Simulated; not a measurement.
# TaO2: the cost of one run

Method: DFT PBE+D3(BJ), scalar-relativistic, plane waves, PAW.

17 further runs of the same task are left out: 17 set aside as unsound or not needed.

### Step 1. The starting structure

Symmetry: P-6m2, No. 187, hexagonal system. The conventional cell has a = 3.026 Å, b = 3.026 Å, c = 32.000 Å, α = 90.00°, β = 90.00°, γ = 120.00°. Around Ta (site symmetry -6m2) lie 6 O at 2.06 Å. O (site symmetry 3m) is surrounded by 3 Ta at 2.06 Å.

As a file:

```
Ta O
1.0
     3.02600    0.00000    0.00000
    -1.51300    2.62059    0.00000
     0.00000    0.00000   32.00000
Ta O
1 2
Direct
  0.00000 0.00000 0.50000
  0.33333 0.66667 0.53409
  0.33333 0.66667 0.46591
```

This is the geometry of the first run shown, built on a cell relaxed beforehand with the same method.

### Step 2. The scan

Atoms count from 1 in the order of the input.

The lattice constant and the thickness of a sheet are varied, nothing relaxed.

The axes are (1) lattice constant a of the sheet (both vectors scaled alike): 7 values from 2.788 to 3.144 Å; (2) thickness: height of O2 above O3, all heights scaled alike: 7 values from 2.182 to 2.551 Å.

Nothing else is relaxed. Points are written as (first, second).

### Step 3. Grid point (3.026 Å, 2.182 Å)

The sheet is isolated along c: the input cuts the Coulomb interaction between periodic copies.

input.yaml reads:

```yaml
crystal:
  lattice:
    - [3.026, 0.0, 0.0]
    - [-1.513, 2.6205928719, 0.0]
    - [0.0, 0.0, 32.0]
  atoms:
    - { symbol: Ta, position: [0.0, 0.0, 0.5] }
    - { symbol: O, position: [0.3333333333, 0.6666666667, 0.53409375] }
    - { symbol: O, position: [0.3333333333, 0.6666666667, 0.46590625] }
  periodic: [true, true, false]
basis:
  ecutwfc: 420
kpoints:
  mp_grid: { grid: [18, 18, 1] }
hamiltonian:
  xc: pbe
  dispersion: d3bj
scf:
  occupations: { method: gaussian, width: 0.1 }
output:
  forces: true
  stress: true
  eigenvalues: true
```

Started as:

```sh
$ dft run input.yaml --threads 1 --pin off --max-ram 3072MiB --backend cpu --events-out ev --progress --plain --runs-dir out
```

What time and memory should one allow on 1 thread of Intel Xeon 6975P-C (Granite Rapids), shared host?

About 8.6 s, with a peak of 0.54 GiB.
